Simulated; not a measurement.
An input:

```yaml
crystal:
  lattice:
    - [0.0, 1.7886813534, 1.7886813534]
    - [1.7886813534, 0.0, 1.7886813534]
    - [1.7886813534, 1.7886813534, 0.0]
  atoms:
    - { symbol: Ni, position: [0.0, 0.0, 0.0], spin: 0.657, spin_axis: [0, 0, 1] }
hamiltonian:
  xc: blyp
  pseudopotentials:
    kind: paw_fr
    paw:
      Ni: "pseudopotentials/Ni.paw"
basis:
  ecutwfc: 420
  fft_grid_basis: typed
kpoints:
  mp_grid: { grid: [15, 15, 15], shift: [0, 0, 0] }
magnetization:
  noncollinear: true
  spin_orbit: true
scf:
  occupations: { method: fermi_dirac, width: 0.05 }
```

Terminal output

```
Engine: dft, x86_64-unknown-linux-gnu
Pseudopotentials: kind: paw_fr
Pseudopotential: Ni, paw_fr, valence charge 18, recommended cutoff 420 eV (normal) 
Functional definition: BLYP
  parameter beta = 0.0042
  parameter a = 0.04918
  parameter b = 0.132
  parameter c = 0.2533
  parameter d = 0.349
  exchange = b88_x(beta = beta)
  correlation = lyp_c(a = a, b = b, c = c, d = d)
Crystal: 1 atoms, lattice volume = 11.445 Å³
Basis set: ecut = 420 eV, 229 PW (Γ), exchange–correlation on 36×36×36 points (8 copies of the dense FFT grid, shifted against one another)
Bands: 26, of which v1, the nominal top of the filled ones, is band 18 counted from 1 (17 counted from 0)
Symmetry: 8 space group operations + 8 with time reversal
Magnetic group: BNS 139.537 (UNI 1197), of the structure as read, at distance tolerance 2.3e-5 Å
k-points: 288 of 3375 (time reversal used)
Projection manifold: j_resolved (fully-relativistic pseudo-atomic orbitals)
Non-local potential: Ni, projectors of the file, l = 0: 3, l = 1: 4, l = 2: 6, l = 3: 2
PAW form: soft (Blöchl's): semilocal exchange-correlation on the pseudo side does not see the compensation charge
PAW frozen core: Ni, regenerated for the run's functional, and the local potential with it (the file was generated under x = pbe(κ = 0.804, μ = 0.2195149727645171), c = pbe(β = 0.06672455060314922))
PAW one-centre angular grid: Ni, 590 points (default); XC on its mesh's 2655 points in the sphere
Initial density: superposition of atomic densities (chi_scale 0.1, normalization cell)
Starting moments: Σ|m| = 0.657 μB on 1 of 1 site
Initial wavefunctions: pseudopotential atomic-orbital guess
Functional: x = b88, c = lyp
iter 1 solved again at ethr=1.98e-3 eV; its pass at ethr=3.10e-3 eV (dr2=3.56e-1 eV) is discarded
SCF iter   1: F=—  HF=-5848.625672 eV  |F-HF|=—  |Δ(HF+E_count)|=         —  Δρ=7.37e-2  dr2=3.51e-1  dr2_m=1.35e-2  ethr=1.98e-3  |M|=5.91e-1 ∫|m|=6.22e-1 μB  |m|>n=0.0e0 m-floor=0.0e0 τ_xc=0.0e0  β_m=0.30  ⟨swp⟩=1.2  Hψ=47649  notcnv=0
SCF iter   2: F=—  HF=-5848.600518 eV  |F-HF|=—  |Δ(HF+E_count)|=   2.52e-2  Δρ=2.83e-2  dr2=3.08e-2  dr2_m=2.10e-2  ethr=1.95e-3  |M|=6.32e-1 ∫|m|=6.71e-1 μB  |m|>n=0.0e0 m-floor=0.0e0 τ_xc=2.9e-7  β_m=1.00  ⟨swp⟩=2.2  Hψ=12319  notcnv=0  defer=1
SCF iter   3: F=—  HF=-5848.588396 eV  |F-HF|=—  |Δ(HF+E_count)|=   1.21e-2  Δρ=1.61e-2  dr2=1.24e-2  dr2_m=3.21e-4  ethr=1.71e-4  |M|=6.18e-1 ∫|m|=6.82e-1 μB  |m|>n=0.0e0 m-floor=0.0e0 τ_xc=3.0e-5  β_m=0.30  ⟨swp⟩=2.7  Hψ=16109  notcnv=0  defer=728
SCF iter   4: F=—  HF=-5848.595176 eV  |F-HF|=—  |Δ(HF+E_count)|=   6.78e-3  Δρ=4.86e-3  dr2=4.11e-5  dr2_m=6.23e-4  ethr=6.91e-5  |M|=6.23e-1 ∫|m|=6.91e-1 μB  |m|>n=0.0e0 m-floor=0.0e0 τ_xc=3.2e-5  β_m=1.00  ⟨swp⟩=2.6  Hψ=12207  notcnv=0  defer=728
SCF iter   5: F=—  HF=-5848.597129 eV  |F-HF|=—  |Δ(HF+E_count)|=   1.95e-3  Δρ=2.55e-3  dr2=1.76e-5  dr2_m=1.74e-4  ethr=2.28e-7  |M|=6.26e-1 ∫|m|=7.00e-1 μB  |m|>n=0.0e0 m-floor=0.0e0 τ_xc=4.2e-5  β_m=1.00  ⟨swp⟩=2.0  Hψ=12075  notcnv=0  defer=728
SCF iter   6: F=—  HF=-5848.598885 eV  |F-HF|=—  |Δ(HF+E_count)|=   1.76e-3  Δρ=1.58e-3  dr2=2.24e-5  dr2_m=6.76e-5  ethr=9.76e-8  |M|=6.28e-1 ∫|m|=7.05e-1 μB  |m|>n=0.0e0 m-floor=0.0e0 τ_xc=5.9e-5  β_m=1.00  ⟨swp⟩=2.0  Hψ=12010  notcnv=0  defer=728
SCF iter   7: F=—  HF=-5848.600101 eV  |F-HF|=—  |Δ(HF+E_count)|=   1.22e-3  Δρ=1.15e-3  dr2=6.28e-6  dr2_m=3.60e-5  ethr=9.76e-8  |M|=6.30e-1 ∫|m|=7.09e-1 μB  |m|>n=0.0e0 m-floor=0.0e0 τ_xc=5.8e-5  β_m=1.00  ⟨swp⟩=2.0  Hψ=11903  notcnv=0  defer=728
SCF iter   8: F=—  HF=-5848.600868 eV  |F-HF|=—  |Δ(HF+E_count)|=   7.67e-4  Δρ=8.90e-4  dr2=4.32e-6  dr2_m=2.16e-5  ethr=3.49e-8  |M|=6.32e-1 ∫|m|=7.12e-1 μB  |m|>n=0.0e0 m-floor=0.0e0 τ_xc=6.8e-5  β_m=1.00  ⟨swp⟩=2.0  Hψ=11949  notcnv=0  defer=728
SCF iter   9: F=—  HF=-5848.601348 eV  |F-HF|=—  |Δ(HF+E_count)|=   4.80e-4  Δρ=7.10e-4  dr2=3.44e-8  dr2_m=1.38e-5  ethr=5.56e-10  |M|=6.33e-1 ∫|m|=7.15e-1 μB  |m|>n=0.0e0 m-floor=0.0e0 τ_xc=7.3e-5  β_m=0.30  ⟨swp⟩=2.0  Hψ=23731  notcnv=0
Mixer restart at iter 9: flushing history
spin-set hold released at iteration 9 (site moments contracting): the magnetisation degrees of freedom join the quasi-Newton model from the next iteration; the mixer history was flushed
SCF iter  10: F=—  HF=-5848.601700 eV  |F-HF|=—  |Δ(HF+E_count)|=   3.51e-4  Δρ=1.04e-3  dr2=5.26e-7  dr2_m=2.89e-5  ethr=1.91e-10  |M|=6.34e-1 ∫|m|=7.16e-1 μB  |m|>n=0.0e0 m-floor=0.0e0 τ_xc=7.6e-5  β_m=0.57  ⟨swp⟩=4.0  Hψ=22599  notcnv=0
SCF iter  11: F=—  HF=-5848.602114 eV  |F-HF|=—  |Δ(HF+E_count)|=   4.14e-4  Δρ=8.31e-4  dr2=2.72e-5  dr2_m=1.81e-5  ethr=1.91e-10  |M|=6.37e-1 ∫|m|=7.22e-1 μB  |m|>n=0.0e0 m-floor=0.0e0 τ_xc=7.0e-5  β_m=0.70  ⟨swp⟩=3.7  Hψ=18360  notcnv=0  defer=728
SCF iter  12: F=—  HF=-5848.602155 eV  |F-HF|=—  |Δ(HF+E_count)|=   4.07e-5  Δρ=1.80e-3  dr2=2.02e-4  dr2_m=1.23e-5  ethr=1.91e-10  |M|=6.39e-1 ∫|m|=7.24e-1 μB  |m|>n=0.0e0 m-floor=0.0e0 τ_xc=7.5e-5  β_m=0.51  ⟨swp⟩=4.1  Hψ=20707  notcnv=0  defer=728  recentre
iter 13 did not close the SCF: its close was put off for a magnetic moment that had not settled (scf_convergence_deferred on its scf_iter line)
SCF iter  13: F=-5848.602115 eV  HF=-5848.602115 eV  |F-HF|=1.41e-7  |Δ(HF+E_count)|=   3.95e-5  Δρ=3.66e-5  dr2=1.32e-8  dr2_m=3.59e-8  ethr=1.91e-10  |M|=6.38e-1 ∫|m|=7.24e-1 μB  |m|>n=0.0e0 m-floor=0.0e0 τ_xc=7.3e-5  β_m=0.75  ⟨swp⟩=1.4  Hψ=28121  notcnv=0
SCF iter  14: F=-5848.602115 eV  HF=-5848.602115 eV  |F-HF|=3.09e-11  |Δ(HF+E_count)|=   1.31e-7  Δρ=6.83e-6  dr2=2.41e-9  dr2_m=1.35e-9  ethr=7.36e-11  |M|=6.38e-1 ∫|m|=7.24e-1 μB  |m|>n=0.0e0 m-floor=0.0e0 τ_xc=7.2e-5  ⟨swp⟩=1.0  Hψ=20551  notcnv=0
SCF 1 converged in 14 iterations: F = -5848.602115 eV  dr2 = 2.41e-9
SCF converged after 14 iterations
Stability not checked: this state was not tested for a lower state beside it, because this non-collinear magnet's GGA is evaluated by the locally collinear projection, under which the energy is not smooth in the magnetisation (locally_collinear_gga; see scf.lower_state_search)
Magnetization: |M| = 0.6381 μB,  M = (-0.0000, +0.0000, +0.6381) μB
Absolute magnetization: 0.7247 μB (∫|m|, with the PAW one-centre terms)
  site 0: m = (-0.0000, -0.0000, +0.6744) μB, |m| = 0.6744 μB  (R = 1.04 Å)
Free energy (F): -5848.602115 eV
Harris-Foulkes:  -5848.602115 eV  (|F-HF|=3.09e-11)
Internal energy: -5848.587914 eV  (E = F + TS)
E sigma→0 (E₀):  -5848.595015 eV
Entropy (-TS):   -0.014200 eV (-14.200 meV/atom)
Fermi energy:    17.471316 eV
--- Per-component energies (eV) ---
  E_band       = -293.714242
  E_kinetic    = 282.491309
  E_local      = -3521.372066  (includes V_loc(G=0)·N_el)
  E_nonlocal   = 631.773556
  E_hartree    = 1472.888207
  E_xc         = -82.860113
  E_vxc        = -106.619307  (∫ρ·V_xc dr)
  E_paw        = -1641.795383  (= ΣΔE_a)
  E_vpaw       = -525.760829  (= ΣTr[D̂ρ^β])
  E_aug_tail   = 0.000425  (compensation charges beyond the density's cutoff)
  E_ewald      = -2989.717231
  E_core_change = 0.003382  (= ΣΔE_core)
  E_smearing   = -0.014200  (= −TS)
  E_closure    = 0.000000  (closes the sum)
  Σ components = -5848.602115   (vs F -5848.602115, Δ=0.00e0)
```

Time and hardware: the run behind this took 50 s (wall time) on one thread (processor not recorded). The program was a development build.
